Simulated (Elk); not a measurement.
# Eigenvalues along a path: a virtual crystal with nuclear charges 82.25, 52.00

```
cell (Å)
  0.0000 3.1471 3.1471
  3.1471 0.0000 3.1471
  3.1471 3.1471 0.0000
atom  nuclear charge  fractional position
  1  82.25  0.0000 0.0000 0.0000
  2  52.00  0.5000 0.5000 0.5000
```

The cell is a prototype at a set volume, not relaxed; it needn't be the stable phase.

Level of theory: DFT with PBE, scalar-relativistic, in Elk 11.2.3 (with local patches); a Γ-centred 8×8×8 k mesh, Fermi–Dirac smearing of 0.054 eV, R·Kmax = 7.5, lmax = 8, sphere radii Z=82.25 2.40, Te 2.40 bohr, no spin polarisation. all-electron APW+lo with Dirac cores.

This run: nuclear charges 82.25 and 52.

Fractional nuclear charges stand for the mean of neighbouring elements (virtual-crystal approximation).

Spin–orbit coupling is left out of the bands (the Dirac cores keep it), which matters for the heavy atoms. Elk's basis wasn't converged run by run.

Path points, in fractions of the reciprocal vectors: Γ (0.000, 0.000, 0.000), X (0.500, 0.000, 0.500), U (0.625, 0.250, 0.625), K (0.375, 0.375, 0.750), L (0.500, 0.500, 0.500), W (0.500, 0.250, 0.750). The distance column jumps between branches of the path. Levels in eV from the Fermi level; bands 6 to 21, counted from the lowest band of the run. The gap is zero.

```
# k(1/Å) point b6 b7 b8 b9 b10 b11 b12 b13 b14 b15 b16 b17 b18 b19 b20 b21
0.000 Γ -19.11 -19.11 -19.09 -19.09 -19.09 -13.83 -6.79 -2.71 -2.71 -2.71 2.90 2.90 2.90 4.60 4.60 4.60
0.143 - -19.13 -19.12 -19.11 -19.11 -19.10 -13.76 -7.03 -2.82 -2.82 -2.33 2.00 2.91 2.91 4.19 4.90 4.90
0.285 - -19.14 -19.12 -19.11 -19.11 -19.11 -13.56 -7.54 -3.09 -3.09 -1.59 0.61 3.00 3.00 3.55 5.69 5.69
0.428 - -19.15 -19.12 -19.11 -19.10 -19.10 -13.24 -8.06 -3.44 -3.44 -2.10 0.82 2.97 3.25 3.25 6.79 6.79
0.570 - -19.17 -19.12 -19.12 -19.10 -19.10 -12.82 -8.48 -3.80 -3.80 -3.53 2.28 2.51 3.62 3.62 7.86 7.89
0.713 - -19.18 -19.12 -19.12 -19.09 -19.09 -12.36 -8.76 -4.85 -4.09 -4.09 2.18 3.93 4.04 4.04 8.40 8.47
0.856 - -19.20 -19.12 -19.12 -19.09 -19.09 -11.97 -8.88 -5.82 -4.28 -4.28 1.98 4.39 4.39 5.38 8.98 9.29
0.998 X -19.20 -19.13 -19.12 -19.09 -19.09 -11.81 -8.90 -6.20 -4.34 -4.34 1.92 4.54 4.54 6.02 9.35 10.21
1.116 - -19.20 -19.12 -19.12 -19.09 -19.09 -11.78 -9.03 -6.15 -4.28 -4.23 2.08 4.23 4.30 5.90 9.57 9.71
1.234 - -19.19 -19.12 -19.11 -19.09 -19.09 -11.71 -9.36 -6.01 -4.09 -3.93 2.50 3.52 3.82 5.58 8.71 8.90
1.351 U -19.18 -19.13 -19.11 -19.09 -19.09 -11.65 -9.75 -5.79 -3.79 -3.52 2.50 2.66 3.92 5.12 7.89 8.07
1.962 K -19.18 -19.13 -19.11 -19.09 -19.09 -11.65 -9.75 -5.79 -3.79 -3.52 2.50 2.66 3.92 5.12 7.89 8.07
2.095 - -19.17 -19.14 -19.11 -19.10 -19.10 -11.72 -9.99 -5.43 -3.33 -2.97 1.70 1.77 4.53 5.07 7.01 7.24
2.227 - -19.16 -19.14 -19.11 -19.10 -19.10 -12.04 -9.85 -4.99 -2.77 -2.35 0.85 0.98 3.97 6.22 6.53 6.59
2.360 - -19.15 -19.14 -19.10 -19.10 -19.10 -12.50 -9.43 -4.50 -2.24 -1.70 0.26 0.30 3.49 5.51 5.93 7.95
2.492 - -19.14 -19.14 -19.11 -19.10 -19.10 -12.95 -8.85 -3.97 -2.00 -1.30 0.03 0.20 3.14 4.94 5.45 7.67
2.624 - -19.14 -19.13 -19.11 -19.10 -19.10 -13.32 -8.19 -3.48 -2.17 -1.58 0.59 0.78 2.94 4.53 5.07 6.53
2.757 - -19.13 -19.13 -19.11 -19.10 -19.10 -13.60 -7.53 -3.07 -2.44 -2.09 1.51 1.64 2.89 4.34 4.81 5.51
2.889 - -19.13 -19.12 -19.11 -19.11 -19.10 -13.77 -7.01 -2.80 -2.64 -2.53 2.43 2.49 2.89 4.43 4.65 4.85
3.021 Γ -19.11 -19.11 -19.09 -19.09 -19.09 -13.83 -6.79 -2.71 -2.71 -2.71 2.90 2.90 2.90 4.60 4.60 4.60
3.165 - -19.13 -19.13 -19.11 -19.10 -19.10 -13.76 -7.05 -2.69 -2.69 -2.56 2.50 2.57 2.57 4.46 4.74 4.74
3.309 - -19.13 -19.13 -19.11 -19.10 -19.10 -13.56 -7.68 -2.63 -2.63 -2.23 1.70 1.88 1.88 4.44 5.14 5.14
3.454 - -19.13 -19.13 -19.11 -19.10 -19.10 -13.23 -8.50 -2.52 -2.52 -1.88 0.90 1.13 1.13 4.78 5.76 5.76
3.598 - -19.14 -19.14 -19.11 -19.09 -19.09 -12.80 -9.35 -2.37 -2.37 -1.58 0.22 0.47 0.47 5.51 6.60 6.60
3.742 - -19.15 -19.15 -19.11 -19.10 -19.10 -12.32 -10.09 -2.22 -2.22 -1.32 -0.31 -0.01 -0.01 6.55 7.60 7.60
3.886 L -19.15 -19.15 -19.12 -19.10 -19.10 -12.06 -10.45 -2.15 -2.15 -1.16 -0.56 -0.19 -0.19 7.49 8.36 8.36
4.003 - -19.15 -19.14 -19.11 -19.10 -19.09 -12.03 -10.42 -2.68 -2.43 -1.58 -0.33 0.23 0.60 7.00 7.78 8.43
4.121 - -19.16 -19.14 -19.11 -19.10 -19.09 -11.94 -10.32 -3.52 -3.24 -1.71 -0.20 1.31 1.79 6.29 6.92 8.63
4.239 - -19.16 -19.14 -19.11 -19.10 -19.09 -11.82 -10.16 -4.29 -4.09 -1.67 -0.04 2.50 2.97 5.71 6.17 8.96
4.356 - -19.17 -19.14 -19.11 -19.10 -19.09 -11.69 -9.99 -4.90 -4.79 -1.62 0.13 3.54 3.87 5.44 5.69 9.46
4.474 - -19.17 -19.13 -19.10 -19.10 -19.09 -11.59 -9.84 -5.29 -5.26 -1.57 0.27 4.10 4.17 5.66 5.69 10.11
4.592 W -19.17 -19.13 -19.10 -19.10 -19.08 -11.55 -9.78 -5.43 -5.43 -1.55 0.32 4.18 4.18 5.86 5.86 10.45
4.716 - -19.18 -19.13 -19.10 -19.10 -19.09 -11.60 -9.66 -5.75 -5.06 -2.25 1.16 3.36 4.93 5.25 6.74 10.16
4.841 - -19.19 -19.12 -19.11 -19.09 -19.09 -11.70 -9.36 -5.99 -4.71 -3.27 2.57 2.62 4.85 5.51 7.88 9.92
4.966 - -19.20 -19.12 -19.12 -19.09 -19.09 -11.78 -9.04 -6.15 -4.44 -4.04 2.10 3.90 4.61 5.88 9.20 9.64
5.091 X -19.20 -19.13 -19.12 -19.09 -19.09 -11.81 -8.90 -6.20 -4.34 -4.34 1.92 4.54 4.54 6.02 9.35 10.21
```

The Elk run behind this (2 atoms in its input) needed 22 s of wall time on one thread of Arm Neoverse V2. Launch command: `OMP_NUM_THREADS=1 elk`. The host was shared with other jobs.
